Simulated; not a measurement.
**MgZnO2: relaxed-ion elastic tensor**

Computed with DFT PBE, scalar-relativistic, plane waves, PAW. Plane waves to 420 eV; Γ-centred k mesh 6×6×8; fixed occupations. No spin polarisation.

The cell, relaxed at this level:
```
CELL_PARAMETERS angstrom
3.93414 -3.94525 0.00000
3.93414 3.94525 0.00000
0.00000 0.00000 3.29946
ATOMIC_POSITIONS crystal
Mg 0.31833 0.68167 0.00000
Mg 0.68167 0.31833 0.00000
Zn 0.81989 0.81989 0.50000
Zn 0.18011 0.18011 0.50000
O 0.18459 0.81541 0.50000
O 0.81541 0.18459 0.50000
O 0.31918 0.31918 0.00000
O 0.68082 0.68082 0.00000
```

It was reached by relaxing an invented guess, and it needn't be the stable form of this composition.

(1) Give the relaxed-ion elastic constants (GPa, Voigt order xx yy zz yz xz xy, on the Cartesian axes of the cell above).

(2) Is the crystal stable against homogeneous strain?

(3) And the moduli of a polycrystal (Hill averages)?

Answers

(1)
```
166.8  58.5  98.5   0.0   0.0   0.0
 58.5 162.4  94.1   0.0   0.0   0.0
 98.5  94.1 209.8   0.0   0.0   0.0
  0.0   0.0   0.0  38.1   0.0   0.0
  0.0   0.0   0.0   0.0  35.6   0.0
  0.0   0.0   0.0   0.0   0.0  21.1
```

(2) Yes: the least eigenvalue of the tensor is 21.1 GPa.

(3) B = 113 GPa, G = 36 GPa, E = 98 GPa, ν = 0.35.

Timing: the PBE elastic-constant run behind this (8 atoms in its input) took 6 min of wall time on 4 threads of Intel Xeon Platinum 8259CL (Skylake/Cascade Lake), with a peak memory of 0.78 GiB. Launch command: `dft run input.yaml --threads 4 --pin off --max-ram 8192MiB --backend cpu --events-out ev --progress --plain --runs-dir out`. The host was shared with other jobs. The program was a development build.
